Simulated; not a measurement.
Level of theory: DFT PBE, scalar-relativistic, plane waves, PAW. All cells share a 420 eV cutoff and Γ-centred k meshes spaced at most about 0.3 Å⁻¹ (2π included). No spin polarisation.

These are static total energies at zero pressure.

Two relaxed structures of Cd₃SeS₂:

A.

```
CELL_PARAMETERS angstrom
-2.12758 2.12758 9.01573
2.12758 -2.12758 9.01573
2.12758 2.12758 -9.01573
ATOMIC_POSITIONS crystal
Cd 0.83888 0.83888 0.00000
Cd 0.50000 0.50000 0.00000
Cd 0.16112 0.16112 0.00000
Se 0.25000 0.75000 0.50000
S 0.58045 0.08045 0.50000
S 0.91955 0.41955 0.50000
```

B.

```
CELL_PARAMETERS angstrom
4.25682 0.00000 0.00000
-2.12841 3.68651 0.00000
0.00000 0.00000 20.82390
ATOMIC_POSITIONS crystal
Cd 0.66667 0.33333 0.00702
Cd 0.66667 0.33333 0.33078
Cd 0.66667 0.33333 0.66901
Cd 0.00000 0.00000 0.16880
Cd 0.00000 0.00000 0.49279
Cd 0.00000 0.00000 0.83082
Se 0.00000 0.00000 0.62174
Se 0.00000 0.00000 0.95976
S 0.66667 0.33333 0.13030
S 0.66667 0.33333 0.45434
S 0.66667 0.33333 0.79230
S 0.00000 0.00000 0.29234
```

Task: Which would you expect to be lower, and how large is the difference?

Result: They are level within the accuracy (2 meV/atom apart, with A the lower in these runs). A has Se and S ordered on zinc blende sites, space group I-4m2 (No. 119), 27.2 Å³/atom and a gap of 0.80 eV on its mesh; B has Se and S ordered on wurtzite sites, space group P3m1 (No. 156), 27.2 Å³/atom and a gap of 0.71 eV. Counting S or Se atoms around Cd (for each partner element, those within 1.25 times its shortest distance or 1.15 times the sum of covalent radii, where it is the nearest in units of that sum or under 1.3), A and B both have Cd 4. Both come from invented guesses. Shaken at random and relaxed again, A came back.

Kohn–Sham gaps at this level usually fall short of measured ones. Cells without such a test can be saddle points.
